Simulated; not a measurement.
Method: DFT PBE, scalar-relativistic, plane waves, PAW, and for the lanthanide a 4f-in-core norm-conserving potential. Settings: cutoff 690 eV, Γ-centred meshes spaced at most about 0.3 Å⁻¹, and about 0.25 Å⁻¹ or finer for metals (2π included), Gaussian smearing. No spin polarisation.

Temperature and zero-point effects are left out.

Question: Order these relaxed structures of SmTa3Cl2 by energy, lowest first, with the energy over the lowest of them.
A.

```cif
data_structure
_symmetry_space_group_name_H-M 'P4mm'
_symmetry_Int_Tables_number 99
_cell_length_a 4.4590
_cell_length_b 4.4590
_cell_length_c 6.9911
_cell_angle_alpha 90.000
_cell_angle_beta 90.000
_cell_angle_gamma 90.000
_cell_volume 139.00
loop_
_atom_site_label
_atom_site_type_symbol
_atom_site_symmetry_multiplicity
_atom_site_Wyckoff_symbol
_atom_site_fract_x
_atom_site_fract_y
_atom_site_fract_z
_atom_site_occupancy
Sm1 Sm 1 b 0.50000 0.50000 0.47206 1
Ta1 Ta 1 a 0.00000 0.00000 0.63886 1
Ta2 Ta 2 c 0.50000 0.00000 0.84810 1
Cl1 Cl 2 c 0.50000 0.00000 0.20705 1
```

B.

```cif
data_structure
_symmetry_space_group_name_H-M 'C2/m'
_symmetry_Int_Tables_number 12
_cell_length_a 9.1460
_cell_length_b 3.2073
_cell_length_c 8.7303
_cell_angle_alpha 90.000
_cell_angle_beta 92.454
_cell_angle_gamma 90.000
_cell_volume 255.86
loop_
_atom_site_label
_atom_site_type_symbol
_atom_site_symmetry_multiplicity
_atom_site_Wyckoff_symbol
_atom_site_fract_x
_atom_site_fract_y
_atom_site_fract_z
_atom_site_occupancy
Sm1 Sm 2 a 0.00000 0.00000 0.00000 1
Ta1 Ta 4 i 0.78429 0.50000 0.63670 1
Ta2 Ta 2 c 0.00000 0.00000 0.50000 1
Cl1 Cl 4 i 0.78194 0.50000 0.14526 1
```

Answer: B (0 meV/atom), A (21 meV/atom). Forms: B C2/m; A P4mm. Counting Cl atoms around Sm and Ta (those within 1.25 times the shortest such distance or 1.15 times the sum of covalent radii, 1.27 where that leaves under three; a plus sign parts nearer from farther groups; the shortest distance is added where it exceeds 1.18 times the sum of covalent radii; a slash parts the counts of unlike sites): B has Sm 6, Ta 2/6 from 4.0 Å; A has Sm 4, Ta 1/4+4 from 3.8 Å. Both come from invented guesses. The lowest form computed isn't among them: it has space group P3m1 (No. 156), 22.6 Å³/atom and lies 46 meV/atom below the best shown.

For metals, differences of a few meV/atom aren't resolved. Spin–orbit coupling, which can matter for Ta, is left out. A magnetic state wasn't ruled out in cells without spin, among them C2/m, P4mm. Cells relaxed within their symmetry can be saddle points. Some candidate types were left out of the draw beforehand, so a known form may be missing.

The lanthanide is trivalent by construction, without f bands, f moments or other valences.
